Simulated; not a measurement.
# Si(111) with F: bands and core levels, part 2 of 3

Aim: core-level components, unfolded bands and work function of Si(111) with F.

DFT, PBE, plane-wave PAW, scalar-relativistic; PAW set soft_1.

So far, gap on the k-mesh (eV): step 2 (relaxation) 0.993.

### 3. Bands by layer (continued)

This run's widths, added to any smearing of the DOS itself: Gaussian 0.1 eV, Lorentzian 0.05 eV plus 0.08 an eV of depth. Intensity against binding energy, zero at the valence-band maximum; values in % of the maximum within 13 eV:

```
binding energy (eV)  21.2 eV  150 eV  1253.6 eV  1486.7 eV  5414.7 eV
                 -1    0.433   0.537       1.43       1.54       1.14
                  0     1.59    2.53       6.37       6.54       3.08
                  1     6.13    9.95       26.1       26.6       11.0
                  2     11.7    17.0       50.1       52.4       29.4
                  3     16.1    19.7       54.6       57.3       33.6
                  4     19.3    18.5       49.0       52.6       37.9
                  5     81.3    81.5       86.6       87.3       46.6
                  6     27.1    28.0       57.6       62.5       52.0
                  7     25.1    28.4       76.0       84.0       75.5
                  8     10.3    12.6       51.3       58.1       58.2
                  9     7.76    11.8       77.8       89.7       96.3
                 10     4.49    7.88       64.7       75.0       82.6
                 11     1.92    3.95       35.9       41.8       46.7
                 12        -    1.52       12.2       14.2       15.6
                 13        -   0.799       5.05       5.78       5.98
                 14        -   0.588       3.33       3.77       3.68
                 15        -   0.506       2.73       3.07       2.83
                 16        -   0.485       2.58       2.89       2.53
                 17        -   0.510       2.74       3.04       2.54
                 18        -   0.584       3.18       3.52       2.84
                 19        -   0.729       4.05       4.46       3.51
                 20        -    1.00       5.66       6.22       4.80
                 21        -    1.55       8.84       9.71       7.39
                 22        -    2.79       16.1       17.7       13.3
                 23        -    6.27       36.4       39.9       30.0
                 24        -    15.7       91.2        100       75.1
                 25        -    13.4       77.9       85.5       64.2
                 26        -    5.18       30.1       33.0       24.8
```

Maxima picked by a test of local sharpness, so broad peaks and shoulders can be missing; peaks within 0.45 eV of a curve's cut are left out. Valence peaks, by row, the first 40 of 56 rows:

```
photon energy (eV)  binding energy (eV)  height (% of the maximum within 13 eV)  main shell  its share (%)
              21.2                7.008                                   25.25        F 2p          87.21
              21.2                5.207                                     100        F 2p          96.74
              21.2                3.408                                   12.79        F 2p          62.88
              21.2                2.958                                   16.66        F 2p          54.84
              21.2                2.257                                   13.61        F 2p          53.48
              21.2                1.758                                   15.93        F 2p          48.68
              21.2                1.008                                   6.264       Si 3p          50.36
               150                24.41                                   18.07        F 2s          96.07
               150                8.357                                   13.06        F 2p          55.45
               150                7.008                                   28.58        F 2p          74.42
               150                5.207                                     100        F 2p          93.44
               150                3.408                                   15.54        F 2p          50.01
               150                2.958                                   20.57       Si 3p          51.27
               150                2.257                                   19.53       Si 3p          58.53
               150                1.758                                   23.36       Si 3p          63.21
               150                1.008                                   10.18       Si 3p          70.77
               150               0.4075                                   6.513       Si 3p          72.26
              1254                24.41                                   105.1        F 2s          97.45
              1254                9.158                                   80.16       Si 3s           83.9
              1254                6.957                                   76.88       Si 3s          60.34
              1254                6.258                                   65.58       Si 3s          61.46
              1254                5.258                                     100        F 2p          62.18
              1254                4.157                                   52.88       Si 3s          44.02
              1254                3.408                                   43.73       Si 3p           52.9
              1254                2.908                                   57.79       Si 3p          63.35
              1254                2.257                                   55.41       Si 3p          67.78
              1254                1.758                                   66.66       Si 3p          72.32
              1254                1.008                                   26.67       Si 3p          85.56
              1254               0.4075                                   16.69       Si 3p          86.07
              1254             0.007504                                   6.669       Si 3p          76.57
              1487                24.41                                   115.3        F 2s          97.42
              1487                9.158                                   92.56       Si 3s           85.7
              1487                6.957                                   85.07       Si 3s          64.35
              1487                6.258                                   72.61       Si 3s          65.78
              1487                5.258                                     100        F 2p           57.9
              1487                4.157                                   56.76       Si 3s          48.23
              1487                3.408                                   46.42       Si 3p          50.68
              1487                2.908                                   60.65       Si 3p           61.3
              1487                2.257                                   57.87       Si 3p          65.78
              1487                1.758                                   69.27       Si 3p          70.54
```

The planar mean, electrostatic potential oscillates, so the rows of the table below give means over windows of 3.13 Å about each position, cut where the curve ends. Its maxima inside the range that stand out by 2 % of the span (Å: eV): 10.4: 1.99, 13.6: 2.01, 16.5: 1.58, 22.8: 6.60. Its minima: 8.8: -10.2, 12.1: -10.1, 15.2: -10.2, 17.0: 0.339.

From the valence-band maximum. The planar mean, electrostatic potential by z; means over each step:

```
z (Å)  planar mean, electrostatic potential (eV)
 1.56                                       4.74
 4.70                                       4.51
 7.83                                      -2.41
10.96                                      -3.94
14.09                                      -3.92
17.22                                       1.95
20.35                                       6.60
23.48                                       6.37
```

Shapes are the site's partial DOS without matrix elements, which overweights lines from ligand s bands. Intensity against emission energy less the core level's binding energy, zero at the valence-band maximum; read off at these points; 7 of 9 lines; values in % of the unpolarised maximum:

```
emission energy less the core level's binding energy (eV)    F K  F K, E along x  F K, E along y  F K, E along z  Si K-beta  Si K-beta, E along x  Si K-beta, E along y
                                                    -26.0  0.194          0.0592          0.0592           0.465      0.599                 0.171                 0.171
                                                    -25.0  0.364          0.0653          0.0653           0.961       1.10                 0.215                 0.215
                                                    -24.0  0.406          0.0724          0.0724            1.07       1.21                 0.239                 0.239
                                                    -23.0  0.245          0.0808          0.0808           0.574      0.732                 0.231                 0.231
                                                    -22.0  0.172          0.0907          0.0907           0.335      0.473                 0.240                 0.240
                                                    -21.0  0.155           0.103           0.103           0.261      0.388                 0.265                 0.265
                                                    -20.0  0.159           0.117           0.117           0.243      0.372                 0.300                 0.300
                                                    -19.0  0.174           0.134           0.134           0.254      0.391                 0.348                 0.348
                                                    -18.0  0.198           0.156           0.156           0.283      0.436                 0.410                 0.410
                                                    -17.0  0.233           0.184           0.184           0.331      0.507                 0.495                 0.495
                                                    -16.0  0.281           0.220           0.220           0.404      0.614                 0.613                 0.613
                                                    -15.0  0.350           0.268           0.268           0.516      0.779                 0.789                 0.789
                                                    -14.0  0.453           0.333           0.333           0.694       1.05                  1.08                  1.08
                                                    -13.0  0.622           0.426           0.426            1.01       1.59                  1.64                  1.64
                                                    -12.0  0.956           0.567           0.567            1.73       3.04                  3.13                  3.13
                                                    -11.0   1.81           0.802           0.802            3.83       6.81                  7.11                  7.11
                                                    -10.0   3.91            1.24            1.24            9.24       12.3                  13.1                  13.1
                                                     -9.0   7.98            2.08            2.08            19.8       15.4                  16.9                  16.9
                                                     -8.0   14.8            4.12            4.12            36.2       16.0                  17.1                  17.1
                                                     -7.0   28.3            11.9            11.9            61.0       25.1                  24.8                  24.8
                                                     -6.0   50.5            53.9            53.9            43.6       31.8                  31.6                  31.6
                                                     -5.2   99.6             131             131            36.4       36.3                  37.4                  37.4
                                                     -5.0   92.3             123             123            31.3       37.5                  37.8                  37.8
                                                     -4.0   23.3            28.2            28.2            13.6       56.9                  54.3                  54.3
                                                     -3.0   12.3            15.6            15.6            5.68       83.9                  84.8                  84.8
                                                     -2.0   9.85            12.8            12.8            3.97       99.9                   101                   101
                                                     -1.0   4.66            6.14            6.14            1.71       58.9                  68.1                  68.1
                                                      0.0   1.64            2.09            2.09           0.748       19.3                  25.0                  25.0
                                                      1.0  0.739           0.846           0.846           0.524       5.03                  5.80                  5.80
```

Sums over each group's atoms; left-over states aren't shared out by site. Site centres, by row:

```
       group  element  shell  occupied states  centre of occupied part (eV)  centre up to the window's top (eV)
   adsorbate        F     2s            7.419                        -23.27                              -22.47
   adsorbate        F     2p            22.31                        -5.565                              -5.335
     layer 1       Si     3s            4.519                        -8.873                              -5.666
     layer 1       Si     3p            8.675                        -5.617                               -2.04
     layer 2       Si     3s            4.905                        -7.785                              -5.538
     layer 2       Si     3p            11.48                        -3.506                              -1.545
     layer 3       Si     3s             4.84                        -8.004                               -5.23
     layer 3       Si     3p            11.01                        -3.784                              -1.318
      middle       Si     3s            4.832                        -8.004                              -5.075
      middle       Si     3p            11.02                        -3.772                              -1.288
other layers       Si     3s            9.521                        -8.145                              -5.283
other layers       Si     3p            21.88                        -3.742                              -1.285
other layers        H     1s            4.111                        -5.184                               -2.97
```

Window up to 4.5 eV. Shell moments, by row:

```
element  shell  occupied states an atom  centre of occupied part (eV)  rms width of occupied part (eV)  centre up to the window's top (eV)  rms width up to the window's top (eV)
      F     2s                    1.855                        -23.27                            4.185                              -22.47                                  6.112
      F     2p                    5.577                        -5.565                            1.992                              -5.335                                  2.407
     Si     3s                    1.192                        -8.151                            2.989                              -5.341                                   5.49
     Si     3p                    2.669                        -3.966                            3.175                              -1.446                                  4.308
      H     1s                    1.028                        -5.184                             2.34                               -2.97                                  4.267
```

Recipe: projected DOS times atomic cross section and asymmetry factor (linear light, 54.7° from the polarisation), occupied states only, Fermi edge at 77 K, a Lorentzian width of 0.05 eV growing by 0.08 eV per eV of binding energy, and a resolution of 0.1 eV. Each atom is damped by exp[−depth/(λ cos θ)], θ = 0° from the normal, λ from the universal curve. Curves are cut 10 eV under the photon energy, above any shell that the free atom's threshold puts out of reach, or at the lower edge of the window: 11.2 eV at 21.2 eV, 26.3 eV at 150 eV, 26.3 eV at 1253.6 eV, 26.3 eV at 1486.7 eV and 26.3 eV at 5414.7 eV. Matrix elements of the solid and inelastic losses aren't modelled, nor non-dipole terms, which matter above 3 keV.

How the area divides among the shells (%):

```
shell  21.2 eV  150 eV  1253.6 eV  1486.7 eV  5414.7 eV
 F 2s      0.0    19.0       34.1       34.1       31.3
 F 2p     80.3    55.6       11.4        9.7        2.5
Si 3s      3.8     8.9       38.1       41.0       59.5
Si 3p     10.1    16.5       16.4       15.2        6.7
 H 1s      5.7     0.1        0.0        0.0        0.0
```

Regions along c: top from 13.9 to 21.2 Å, middle from 10.3 to 13.9 Å, bottom from 3.0 to 10.3 Å.

States with weight above 0.08 nearest the zero at K of the zone, within the window kept, -7.4 to 4.3 eV (levels that the program groups as degenerate share a row):

```
E (eV)  weight, total  weight, top  weight, middle  weight, bottom
 -4.32           1.00         0.07            0.53            0.40
 -4.01           1.00         0.06            0.06            0.89
 -3.47           1.00         0.77            0.15            0.08
 -3.40           1.00         0.03            0.38            0.58
 -2.32           1.00         0.19            0.43            0.38
 -2.08           1.00         0.40            0.53            0.07
  2.00           1.00         0.29            0.55            0.16
  2.62           1.00         0.17            0.32            0.51
  2.77           1.00         0.21            0.42            0.37
  4.11           1.00         0.36            0.24            0.40
```

States with weight above 0.08 nearest the zero at Γ of the zone, within the window kept, -7.4 to 4.3 eV (levels that the program groups as degenerate share a row):

```
E (eV)  weight, total  weight, top  weight, middle  weight, bottom
 -1.76           1.00         0.24            0.38            0.38
 -0.96           2.00         0.20            1.26            0.53
 -0.46           2.00         0.63            0.24            1.13
  0.00           2.00         1.08            0.61            0.31
  1.59           1.00         0.57            0.31            0.12
  1.91           1.00         0.23            0.34            0.43
  2.29           1.00         0.07            0.47            0.47
  3.06           2.00         0.24            1.04            0.72
  3.49           2.00         0.07            0.91            1.02
  3.53           1.00         0.25            0.21            0.52
```

States with weight above 0.08 nearest the zero at M of the zone, within the window kept, -7.4 to 4.3 eV (levels that the program groups as degenerate share a row):

```
E (eV)  weight, total  weight, top  weight, middle  weight, bottom
 -2.94           1.00         0.20            0.51            0.28
 -2.54           1.00         0.10            0.61            0.29
 -2.03           1.00         0.27            0.50            0.23
 -1.87           1.00         0.32            0.12            0.56
 -1.24           1.00         0.55            0.31            0.14
  0.99           1.00         0.20            0.58            0.22
  1.58           1.00         0.23            0.39            0.38
  1.68           1.00         0.42            0.08            0.49
  2.12           1.00         0.38            0.39            0.24
  3.03           1.00         0.34            0.37            0.29
```

The largest force component on a free atom is 0.000 eV/Å, so the atoms are at rest for these settings too.

### 4. Z+1 stand-in on atom 5

System of this step: Si23PH4F4. The cell holds 32 atoms: 4 F, 1 P, 23 Si and 4 H. Its edges and angles: a = 7.679 Å, b = 7.679 Å, c = 24.144 Å, α = 90.0°, β = 90.0°, γ = 60.0°. It derives from Si. Regions: ad, 4 atoms (4 F); L1, 4 atoms (1 P and 3 Si); L2, 4 atoms (4 Si); L3, 4 atoms (4 Si); mid, 4 atoms (4 Si); rest, 12 atoms (8 Si and 4 H). Vacuum lies along c.

An atom with a screened core hole acts much like the next element, so total energies with that element on different sites give core-level shifts.

input.yaml reads:

```yaml
crystal:
  lattice:
    - [7.6791796437, 0.0, 0.0]
    - [3.8395898218, 6.6503646517, 0.0]
    - [0.0, 0.0, 24.1437769138]
  atoms:
    - { symbol: F, position: [0.0, 0.0, 0.7105983878] }
    - { symbol: F, position: [0.5, 0.0, 0.7105983878] }
    - { symbol: F, position: [0.0, 0.5, 0.7105983878] }
    - { symbol: F, position: [0.5, 0.5, 0.7105983878] }
    - { symbol: P, position: [0.0, 0.0, 0.6434574274] }
    - { symbol: Si, position: [0.5, 0.0, 0.6434574274] }
    - { symbol: Si, position: [0.0, 0.5, 0.6434574274] }
    - { symbol: Si, position: [0.5, 0.5, 0.6434574274] }
[... 20 atom lines left out ...]
    - { symbol: H, position: [0.0, 0.0, 0.289929783] }
    - { symbol: H, position: [0.5, 0.0, 0.289929783] }
    - { symbol: H, position: [0.0, 0.5, 0.289929783] }
    - { symbol: H, position: [0.5, 0.5, 0.289929783] }
kpoints:
  mp_grid: { grid: [3, 3, 1] }
scf:
  occupations: { method: fermi_dirac, width: 0.02 }
  n_extra_bands: 25
hamiltonian:
  xc: pbe
  pseudopotentials: { kind: paw, paw: { folder: soft_1 } }
output:
  forces: true
  write_potential: true
  volumetric_format: []
efield:
  axis: 3
  dipole_correction: true
```

Run with:

```sh
> dft run input.yaml --threads 4 --pin off --max-ram 11264MiB --backend cpu --events-out ev --progress --plain --runs-dir out
```

Wall time 64 s (4 threads of Intel Xeon at 2.50GHz (Skylake/Cascade Lake), shared host); peak memory 1.8 GiB; 2.3 min of CPU time.

This run has no spin polarisation although its electron count is odd.

This step gave:

- free energy: -18677.0886 eV
- energy at zero smearing: -18677.0765 eV
- smearing term TS: 0.02413 eV
- Fermi energy: 0.4117 eV
- symmetry operations: 6

(Part 2 of 3 ends here.)

[Logs are printed without paths, hosts, clocks, repeated set-up lines and the standing remarks that a program may print on its own settings, such as how far it seeks lower states.]

[Hosts, paths, dates, database ids (printed as entryN), source tags and the programs' standing remarks are cut or masked in the printed files.]

[Maps of the electrostatic potential energy from the program leave out the sawtooth potential of an applied field or a dipole correction, so their vacuum need not be flat; work functions include it.]
